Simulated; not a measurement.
input.yaml

```yaml
crystal:
  lattice:
    - [-1.5129443335, 1.5129443335, 1.5129443335]
    - [1.5129443335, -1.5129443335, 1.5129443335]
    - [1.5129443335, 1.5129443335, -1.5129443335]
  atoms:
    - { symbol: Zn, position: [0.0, 0.0, 0.0] }
hamiltonian:
  xc: r2scan
  pseudopotentials:
    kind: paw
    paw:
      Zn: "pseudopotentials/Zn.paw"
basis:
  ecutwfc: 500
  fft_grid_basis: typed
kpoints:
  mp_grid: { grid: [16, 16, 16], shift: [0, 0, 0] }
magnetization:
  spin_polarized: false
scf:
  occupations: { method: fermi_dirac, width: 0.1 }
  lower_state_search: "off"
output:
  stress: true
```

and its output:

```
Engine: dft, x86_64-unknown-linux-gnu
Pseudopotentials: kind: paw
Pseudopotential: Zn, paw, valence charge 12, recommended cutoff 500 eV (meta_gga) 
Functional definition: r2SCAN
  parameter k0 = 0.174
  parameter k1 = 0.065
  parameter a1 = 4.9479
  exchange = r2scan_x(k0 = k0, k1 = k1, a1 = a1)
  correlation = r2scan_c
Crystal: 1 atoms, lattice volume = 13.853 Å³
Basis set: ecut = 500 eV, 369 PW (Γ), exchange–correlation on 80×80×80 points (64 copies of the dense FFT grid, shifted against one another)
Bands: 10, of which v1, the nominal top of the filled ones, is band 6 counted from 1 (5 counted from 0)
Symmetry: 48 space group operations
Space group: Im-3m (ITA 229), of the structure as read, at distance tolerance 2.4e-5 Å
k-points: 145 of 4096
Non-local potential: Zn, projectors of the file, l = 0: 2, l = 1: 2, l = 2: 3, l = 3: 1
PAW form: soft (Blöchl's): semilocal exchange-correlation on the pseudo side does not see the compensation charge
PAW frozen core: Zn, regenerated for the run's functional (the file was generated under x = pbe(κ = 0.804, μ = 0.2195149727645171), c = pbe(β = 0.06672455060314922))
PAW one-centre angular grid: Zn, 590 points (default); XC on 261 of its mesh's 2673 points in the sphere
Initial density: superposition of atomic densities (neutral atoms: chi_scale 0, normalization atom), corrected by the library's trained network
Initial wavefunctions: pseudopotential atomic-orbital guess
Functional: x = r2scan, c = r2scan; τ floored in thin density (d = 2e-4 eV/Å³)
SCF iter   1: F=-3325.533685 eV  HF=-3325.578899 eV  |F-HF|=4.52e-2  |Δ(HF+E_count)|=         —  Δρ=2.54e-2  dr2=4.38e-2  dr2_τ=1.22e-3  ethr=1.77e-3  ⟨swp⟩=4.8  Hψ=9697  notcnv=0
SCF iter   2: F=-3325.556151 eV  HF=-3325.573323 eV  |F-HF|=1.72e-2  |Δ(HF+E_count)|=   5.58e-3  Δρ=8.48e-3  dr2=6.41e-3  dr2_τ=2.27e-4  ethr=3.65e-4  ⟨swp⟩=2.3  Hψ=4093  notcnv=0  defer=2
SCF iter   3: F=-3325.568248 eV  HF=-3325.568132 eV  |F-HF|=1.16e-4  |Δ(HF+E_count)|=   5.19e-3  Δρ=3.07e-3  dr2=4.83e-4  dr2_τ=2.66e-6  ethr=5.34e-5  ⟨swp⟩=2.0  Hψ=2875  notcnv=0  defer=2
SCF iter   4: F=-3325.568296 eV  HF=-3325.568296 eV  |F-HF|=3.59e-7  |Δ(HF+E_count)|=   1.64e-4  Δρ=2.92e-4  dr2=4.36e-6  dr2_τ=8.13e-8  ethr=4.03e-6  ⟨swp⟩=1.6  Hψ=2337  notcnv=0  defer=2
iter 5 did not close the SCF: its close was put off for the readings that it lacked (scf_convergence_deferred on its scf_iter line)
SCF iter   5: F=-3325.568298 eV  HF=-3325.568298 eV  |F-HF|=8.31e-8  |Δ(HF+E_count)|=   2.01e-6  Δρ=2.93e-5  dr2=6.01e-8  dr2_τ=8.17e-10  ethr=3.63e-8  ⟨swp⟩=2.2  Hψ=2291  notcnv=0  defer=2
SCF iter   6: F=-3325.568298 eV  HF=-3325.568298 eV  |F-HF|=2.30e-10  |Δ(HF+E_count)|=   1.06e-7  Δρ=1.12e-6  dr2=6.92e-11  dr2_τ=7.14e-12  ethr=5.01e-10  ⟨swp⟩=2.7  Hψ=5614  notcnv=0
SCF 1 converged in 6 iterations: F = -3325.568298 eV  dr2 = 6.92e-11
SCF converged after 6 iterations
Free energy (F): -3325.568298 eV
Harris-Foulkes:  -3325.568298 eV  (|F-HF|=2.30e-10)
Internal energy: -3325.558404 eV  (E = F + TS)
E sigma→0 (E₀):  -3325.563351 eV
Entropy (-TS):   -0.009894 eV (-9.894 meV/atom)
Fermi energy:    12.670472 eV
--- Per-component energies (eV) ---
  E_band       = 58.710434
  E_kinetic    = 131.163587
  E_local      = -1474.158315  (includes V_loc(G=0)·N_el)
  E_nonlocal   = 613.701672
  E_hartree    = 621.798011
  E_xc         = -125.005313
  E_vxc        = -55.423255  (∫ρ·V_xc dr)
  E_paw        = -1845.947674  (= ΣΔE_a)
  E_vpaw       = -403.417691  (= ΣTr[D̂ρ^β])
  E_aug_tail   = -0.000069  (compensation charges beyond the density's cutoff)
  E_vtau       = 3.248581  (kinetic-family band-sum trace: ∫τ·v_τ [+ j·A + Jᵃ·Aᵃ] dr)
  E_ewald      = -1246.927684
  E_core_change = -0.182619  (= ΣΔE_core)
  E_smearing   = -0.009894  (= −TS)
  E_closure    = -0.000000  (closes the sum)
  Σ components = -3325.568298   (vs F -3325.568298, Δ=0.00e0)
--- Stress (GPa, compression-positive) ---
        3.930964       0.000000       0.000000
        0.000000       3.930964       0.000000
        0.000000      -0.000000       3.930964
  P = ⅓ Tr σ = 3.9310 GPa (39.310 kbar)
```

Command:

```sh
dft run input.yaml --threads 1 --pin off --max-ram 3584MiB --backend cpu --events-out ev --progress --plain --runs-dir out
```

On 1 thread of Intel(R) Xeon(R) Platinum 8259CL CPU @ 2.50GHz (Skylake/Cascade Lake) (shared host) this took about 3.4 s of wall time and 3.4 s of CPU time.
